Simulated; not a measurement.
The system is CrN.

```
CELL_PARAMETERS angstrom
2.60648 0.00000 0.00000
0.00000 2.60648 0.00000
0.00000 0.00000 2.60648
ATOMIC_POSITIONS crystal
Cr 0.00000 0.00000 0.00000
N 0.50000 0.50000 0.50000
```

The cell comes from a database or a generator and needn't be the stable form of this composition.

Base run:

- Program: an electronic-structure code
- Functional: PBE
- Potentials or basis: built-in PAW
- Cutoff: 420 eV (not typed: the program's choice for these potentials)
- k mesh: 10 × 10 × 10
- Occupations: fermi-dirac, width 0.05 eV
- Spin: collinear spin, ferromagnetic start
- Starting moments: [3.0, 0.0] μB
- Hubbard terms: Cr d U = 1 eV

Its results: band gap on the k mesh none (metal or under the smearing width); pressure -25.2 GPa; net moment 1.15 μB per cell; site moments Cr +1.29; N -0.29 μB.

Q: The run is repeated on the same cell with these changes: hubbard terms from Cr d U = 1 eV to Cr d U = 6 eV. What comes out?

A: Band gap on the k mesh none (metal or under the smearing width); pressure 33.4 GPa; net moment 3.00 μB per cell; site moments Cr +3.33; N -0.82 μB.

Caveats: the magnetic or orbital state may not be the lowest; a cell with one magnetic atom can't hold antiferromagnetic order, which such compounds often take; the pressure on the cell as given is tens of GPa (some runs).

Timing: of two timed runs behind this (PBE+U band structure; inputs of 2 atoms), the shorter took 24 s of wall time and the longer 2.1 min, on 2 threads of Arm Neoverse N1. Launch command: `dft run input.yaml --threads 2 --pin off --max-ram 5632MiB --backend cpu --events-out ev --progress --plain --runs-dir out`. The hosts were shared, and the program was a development build.
